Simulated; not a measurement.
Property card for NaSr2

These are results of DFT PBE, scalar-relativistic, plane waves, PAW, not measurements.

Plane waves to 420 eV, a k mesh through Γ of 12×12×12 on the computed 3-atom cell and Gaussian smearing (0.10 eV); no spin polarisation.

The structure is relaxed at this level of theory with its symmetry kept, and needn't be the ground state of this composition.

```
CELL_PARAMETERS angstrom
-2.20308 2.20308 7.57390
2.20308 -2.20308 7.57390
2.20308 2.20308 -7.57390
ATOMIC_POSITIONS crystal
Na 0.00000 0.00000 0.00000
Sr 0.34559 0.34559 0.00000
Sr 0.65441 0.65441 0.00000
```

Task: Formation energy from the elements' standard states (uncorrected)?

Result: +0.009 eV/atom.

Task: Kohn–Sham band gap?

Result: none (metal).

Task: Density of states at the Fermi level?

Result: 2.3 states/eV per cell.

Task: Bulk modulus?

Result: 11 GPa.

Task: Its pressure derivative?

Result: 3.6.

Task: Bader charge by site (e)?

Result: Na (1 in the cell) 0.08, Sr (2 in the cell) -0.04.

The cell was found from a structure generator's guess, not taken from experiment.

Wall time of the runs with 3 atoms in the input, where recorded: PBE single point, 31 s; PBE cell relaxation (2 runs), 10 to 59 s each. They ran on one thread of AMD EPYC 9R45 (Zen 5). The times give a sense of scale, and aren't a controlled comparison. The hosts were shared, and the program was a development build.
